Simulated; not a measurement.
## Li3Sb: phonon heat capacity and phonon entropy against temperature

Results calculated with an electronic-structure code, not measured. Harmonic vibrational free energy, entropy and heat capacity at constant volume, per atom, from the force constants of a q mesh, imaginary modes left out; plane waves with PAW datasets, Gamma-centred k mesh.

Structure of every row (space group Fm-3m, No. 225):
```
cell vectors (Å)
   0.0000     3.2747     3.2747
   3.2747     0.0000     3.2747
   3.2747     3.2747     0.0000
atoms (fractions of the cell vectors)
Li  0.25000  0.25000  0.25000
Li  0.75000  0.75000  0.75000
Li  0.50000  0.50000  0.50000
Sb  0.00000  0.00000  0.00000
```

Settings of every row: functional PBE; dispersion none; spin none; wave cutoff 420 eV; k mesh 8x8x8; occupations fixed; smearing width 0 eV; pressure 0 GPa; phonon method linear response; q mesh 2x2x2.

Limits: coarse q mesh; field response not converged on the k mesh; phonon interpolation lacks quadrupole term; the cell comes from a prototype or a list of computed structures and needn't be the stable phase.

| row | temperature (K) | phonon heat capacity (kB/atom) | phonon entropy (kB/atom) | phonon free energy (meV/atom) |
| --- | --- | --- | --- | --- |
| 1 | 200 | 2.326 | 2.413 | 23.9 |
| 2 | 300 | 2.657 | 3.429 | -1.5 |
| 3 | 400 | 2.797 | 4.215 | -34.6 |
| 4 | 500 | 2.867 | 4.847 | -73.7 |
| 5 | 600 | ? | ? | ? |
| 6 | 700 | 2.931 | 5.824 | -166.1 |
| 7 | 800 | 2.947 | 6.216 | -218 |
| 8 | 900 | 2.958 | 6.564 | -273.1 |
| 9 | 1000 | 2.965 | 6.876 | -331 |

Question: what phonon heat capacity and phonon entropy should row 5 give?

Worked fit of phonon heat capacity. At high temperature a harmonic heat capacity falls short of its limit by a term in 1/T², so take t = (100 K / T)². The shown rows have t = 0.25, 0.11111, 0.0625, 0.04, 0.02041, 0.01562, 0.01235, 0.01. Least squares give phonon heat capacity = 2.999 − 3.3983 × t + 2.826 × t² kB/atom; a straight line predicts inner rows, each left out in turn, worse (root mean square 0.017 against 0.00096 kB/atom). The rows lie off it by 0.000, 0.001, -0.001, -0.001, 0.000, 0.000, 0.001, 0.000. The constant, 2.999 kB/atom, is to be held against the harmonic limit of 3 k_B an atom. The withheld row has t = 0.02778, so the fit gives 2.999 − 3.3983 × (0.02778) + 2.826 × (0.02778)² = 2.907 kB/atom.

The calculation gave 2.906 kB/atom. The fit lies 0.001 kB/atom (0.16 % of the column's range) above it, one unit of the last digit.

Worked fit of phonon entropy. Entropy rises as the heat capacity times the change of ln T, so take t = ln(T / 300 K). The shown rows have t = -0.4055, 0, 0.2877, 0.5108, 0.8473, 0.9808, 1.0986, 1.204. Least squares give phonon entropy = 3.4451 + 2.64027 × t + 0.18161 × t² kB/atom; a straight line predicts inner rows, each left out in turn, worse (root mean square 0.044 against 0.012 kB/atom). The rows lie off it by 0.009, -0.016, -0.005, 0.006, 0.011, 0.007, -0.001, -0.011 (root mean square 0.0093 kB/atom), a smooth pattern that one more power would take up: the form is only approximate. The slope at t = 0, 2.64 kB/atom, estimates the heat capacity at 300 K. The withheld row has t = 0.6931, so the fit gives 3.4451 + 2.64027 × (0.6931) + 0.18161 × (0.6931)² = 5.362 kB/atom.

The calculation gave 5.374 kB/atom. The fit lies 0.012 kB/atom (0.27 % of the column's range) below it; its largest miss of a shown row is 0.016 kB/atom.

The other values of row 5: phonon free energy -117.8 meV/atom.

Run time: the PBE phonon run behind this needed 3.3 min on one thread of Arm Neoverse V1, with a peak memory of 0.78 GiB. The command was `dft run input.yaml --threads 1 --pin off --max-ram 2048MiB --backend cpu --events-out ev --progress --plain --runs-dir out`. The host was shared with other jobs. The program was a development build.
